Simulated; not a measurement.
Level of theory: DFT PBE, scalar-relativistic, plane waves, PAW. All cells share a 420 eV cutoff and Γ-centred k meshes spaced about 0.3 Å⁻¹ or finer (0.25 for metals, 2π included). No spin polarisation.

These are static total energies at zero pressure.

Two relaxed structures of BiTe₃:

A.

Space group P4/mmm (No. 123). a = 6.425 Å, b = 6.425 Å, c = 3.246 Å, α = 90.00°, β = 90.00°, γ = 90.00°
```json
{"atom": "Bi", "site": "1c", "symmetry": "4/mmm", "x": "0.5000", "y": "0.5000", "z": "0.0000"}
{"atom": "Te", "site": "2f", "symmetry": "mmm.", "x": "0.5000", "y": "0.0000", "z": "0.0000"}
{"atom": "Te", "site": "1a", "symmetry": "4/mmm", "x": "0.0000", "y": "0.0000", "z": "0.0000"}
```

B.

Space group R-3m:H (No. 166). a = 4.602 Å, b = 4.602 Å, c = 21.968 Å, α = 90.00°, β = 90.00°, γ = 120.00°
```csv
atom,site,symmetry,x,y,z
Bi,3a,-3m,0.0000,0.0000,0.0000
Te,6c,3m,0.3333,0.6667,0.9176
Te,3b,-3m,0.6667,0.3333,0.8333
```

**Question.** Which placement of the atoms is lower in energy, and by how much?

**Answer.** They are level within the accuracy (3 meV/atom apart, with B the lower in these runs). The two share one framework of sites and differ in which element sits where. A has space group P4/mmm (No. 123), 33.5 Å³/atom and no gap on its mesh; B has space group R-3m (No. 166), 33.6 Å³/atom and no gap. Counting Te atoms around Bi (those within 1.25 times the shortest such distance or 1.15 times the sum of covalent radii, 1.27 where that leaves under three), A has Bi 4 and B has Bi 6. In A, around Bi lie 4 Te at 3.21 Å and 2 Bi at 3.25 Å; Te on a site of symmetry mmm has 2 Bi at 3.21 Å and 4 Te at 3.21–3.25 Å; Te on a site of symmetry 4/mmm is surrounded by 6 Te at 3.21–3.25 Å. In B, Bi is surrounded by 6 Te at 3.21 Å; Te on a site of symmetry 3m has 3 Bi at 3.21 Å and 3 Te at 3.24 Å; around Te on a site of symmetry -3m lie 6 Te at 3.24 Å. Both come from trial cells of a structure search, whose lowest cell (R-3m, 35.5 Å³/atom) lies 105 meV/atom below the lower of the two.

The k mesh leaves some 4 meV/atom of noise in the energy of each metallic cell. These runs have no spin–orbit coupling, which can matter for Bi and Te. In P4/mmm, R-3m an odd number of electrons in the primitive cell allows no gap without spin; a larger cell or a magnetic state could open one. Cells relaxed within their symmetry can be saddle points.

Cost: 3 of the runs behind this (PBE cell relaxation; inputs of 4 to 8 atoms) needed 81 s to 5.8 min of wall time each, on 1 to 4 threads of Intel Xeon Platinum 8259CL (Skylake/Cascade Lake). Launch command of the longest: `dft run input.yaml --threads 1 --pin off --max-ram 2560MiB --backend cpu --events-out ev --progress --plain --runs-dir out`. The hosts were shared with other jobs. The program was a development build.
